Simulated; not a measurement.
**SnPbSe2 (Pm) at 2 levels of theory**

One geometry, relaxed with PBE; plane waves with PAW potentials, scalar-relativistic. No spin polarisation. Gaps are the least over mesh and band path; pressure is positive in compression.

```
Sn Pb Se
1.0
     4.38221    0.00000   -0.00036
     0.00000    4.33704    0.00000
    -0.05777    0.00000    6.19244
Sn Pb Se
1 1 2
Direct
  0.52426 0.00000 0.48388
  0.00645 0.50000 0.99229
  0.97217 0.50000 0.50208
  0.49712 0.00000 0.02175
```

```
level  cutoff (eV)  k mesh  gap (eV)  pressure (GPa)
  PBE          420   8×8×6      0.08             0.0
```

Task: What comes out on the same cell with PBEsol?

Result:
```json
{"level": "PBEsol", "cutoff (eV)": "420", "k mesh": "8×8×6", "gap (eV)": "0.10", "pressure (GPa)": "-2.7"}
```

Spin-orbit coupling matters for the bands of heavy elements and is left out.

It was reached by relaxing an invented guess, and it needn't be the stable form of this composition.

Timing: 3 of the runs behind this (inputs of 4 atoms) took 81 s to 1.7 min of wall time each, on one thread of Intel Xeon 6975P-C (Granite Rapids). The hosts were shared, and the program was a development build.
